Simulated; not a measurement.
Stackings of close-packed layers of Cs (one atom a layer), each relaxed to a stress under 0.05 GPa; h and k mark layers whose two neighbours have the same or different letters; energies count from the stacking AB (P6_3/mmc).

Method: DFT PBE, scalar-relativistic, plane waves, PAW.

Settings: cutoff 420 eV, Γ-centred mesh 9×9×2 on the computed 6-atom cell, Gaussian smearing of 0.10 eV; no spin polarisation.

Start (ABCACB (hkkhkk)):

```yaml
crystal:
  lattice:
    - [5.47611, 0.00000, 0.00000]
    - [-2.73805, 4.74245, 0.00000]
    - [0.00000, 0.00000, 27.02257]
  atoms:
    - { symbol: Cs, position: [0.00000, 0.00000, 0.00000] }
    - { symbol: Cs, position: [0.33333, 0.66667, 0.16667] }
    - { symbol: Cs, position: [0.66667, 0.33333, 0.33333] }
    - { symbol: Cs, position: [0.00000, 0.00000, 0.50000] }
    - { symbol: Cs, position: [0.66667, 0.33333, 0.66667] }
    - { symbol: Cs, position: [0.33333, 0.66667, 0.83333] }
```

Question: What does the relaxation give?

Answer: The free energy falls by 0 meV/atom.

* spacing of like layers (Å): 4.504
* a (Å): 5.476
* gap on the mesh (eV): 0

Relaxed structure:
```yaml
crystal:
  lattice:
    - [5.47611, 0.00000, 0.00000]
    - [-2.73805, 4.74245, 0.00000]
    - [0.00000, 0.00000, 27.02257]
  atoms:
    - { symbol: Cs, position: [0.00000, 0.00000, 0.00000] }
    - { symbol: Cs, position: [0.33333, 0.66667, 0.16667] }
    - { symbol: Cs, position: [0.66667, 0.33333, 0.33333] }
    - { symbol: Cs, position: [0.00000, 0.00000, 0.50000] }
    - { symbol: Cs, position: [0.66667, 0.33333, 0.66667] }
    - { symbol: Cs, position: [0.33333, 0.66667, 0.83333] }
```

Spin-orbit coupling is left out, which matters for the bands of heavy elements.

Small energy differences in metals hang on the k mesh (about 10 mJ/m² or 1 to 2 meV/atom on the mesh of the relaxation).

Time: 44 s on 1 thread of AMD EPYC 9R45 96-Core Processor (Zen 5), with other jobs on the host, peak memory 1 GiB.

The reference crystal is a form of Cs, which isn't its usual structure.